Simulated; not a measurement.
LiF built on the NiAs prototype, relaxed with r2SCAN in a PAW code: the symmetry is P6_3/mmc (No. 194, hexagonal); a = 2.776 Å, c = 4.783 Å in the conventional setting, 7.98 Å³ an atom. Around Li lie 6 F at 2.00 Å; around F lie 6 Li at 2.00 Å. The primitive cell holds 4 atoms in 31.91 Å³. No spin polarisation. The prototype was imposed, so other structures may be more stable.

Computed values: PBE gives a gap of 9.21 eV and PBE0 (25 % exact exchange) 12.30 eV; one over PBE's mean ε∞ is 0.485. HSE06 (9×9×4) gives a least gap of 11.54 eV, direct. PBEsol's static dielectric constant, on its own cell and averaged over directions, is 9.8.

(1) What is the density?

(2) Taking the gap as linear in the share of unscreened exchange, estimate the gap of the hybrid whose share is 1/ε∞.

(3) At what wavelength does absorption set in by HSE06, excitons left aside?

(4) As a gate dielectric 5 nm thick, what equivalent oxide thickness and capacitance would it have, with 3.9 for amorphous SiO₂?

Answers

(1) The cell holds 2 Li, 2 F: M = 2×6.940 + 2×18.998 = 51.88 u in V = 31.91 Å³. ρ = 1.66054 × M/V = 1.66054 × 51.88/31.91 = 2.700 g/cm³, for the static r2SCAN lattice.

(2) The slope is (12.30 − 9.21)/0.25 = 12.36 eV per unit share, so E_g ≈ 9.21 + 12.36 × 0.485 = 15.20 eV. The run with that share gives 15.24 eV (9×9×4 mesh), +0.04 eV from the straight line.

(3) λ = 1239.84 eV nm/E: 107 nm for the least gap. That lies in the ultraviolet, so by this gap the crystal is transparent to visible light.

(4) EOT = t × 3.9/κ = 5 × 3.9/9.8 = 1.99 nm; C/A = ε₀κ/t = 8.854 × 9.8/5 = 17.4 fF/µm². This takes the ideal crystal's mean κ, without interface layers.

The meshes of the hybrids are coarse, so their gaps aren't converged to the digits shown.

Timing: 10 timed runs behind this took 5.2 s to 3.9 min of wall time each (median 37 s), on 2 threads (processor not recorded). Among them: PBE band structure, 7.2 s; PBEsol relaxation, 25 s; r2SCAN relaxation, 34 s; PBE relaxation, 74 s; PBE0 single point, 3.8 min; HSE06 single point, 3.9 min. Launch command: `dft run input.yaml --threads 2 --pin off --max-ram 2211MiB --backend cpu --events-out ev --progress --plain --runs-dir out`. The times give a sense of scale, and aren't a controlled comparison. The program was a development build.
